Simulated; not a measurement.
Crystal: CuO.

```
Cu O
1.0
     3.42205    0.00000    0.00000
     0.00000    3.42205    0.00000
     0.00000    0.00000    4.26046
Cu O
2 2
Direct
  0.00000 0.50000 0.00000
  0.50000 0.00000 0.50000
  0.00000 0.00000 0.25000
  0.00000 0.00000 0.75000
```

Measurements of this composition are mostly on another form, of space group No. 15.

Base run:

* Program: an electronic-structure code
* Functional: PBEsol
* Potentials or basis: built-in PAW
* Cutoff: 420 eV (not typed: the program's choice for these potentials)
* k mesh: 8 × 8 × 6
* Occupations: fermi-dirac, width 0.05 eV
* Spin: no spin polarisation

Its results: band gap on the k mesh none (metal or under the smearing width); pressure -9.0 GPa.

Task: The run is repeated on the same cell with these changes: functional from PBEsol to BLYP. What comes out?

Result: Band gap on the k mesh none (metal or under the smearing width); pressure 2.2 GPa.

BLYP binds less tightly than PBEsol, so the same cell stands under more pressure.

Caveats: the run has no spin polarisation; semilocal functionals often make such compounds metallic where correlation or magnetic order opens a gap, which also shifts bond lengths; the PAW data sets come from PBE, with cores solved anew for the run's functional, which leaves a small shift of forces and pressure.

Of two timed runs behind this (inputs of 4 atoms), the shorter took 6.1 s of wall time and the longer 7 s, on 2 threads of Arm Neoverse V1. For example: BLYP band structure, 7 s. Launch command: `dft run input.yaml --threads 2 --pin off --max-ram 5632MiB --backend cpu --events-out ev --progress --plain --runs-dir out`. The hosts were shared, and the program was a development build.
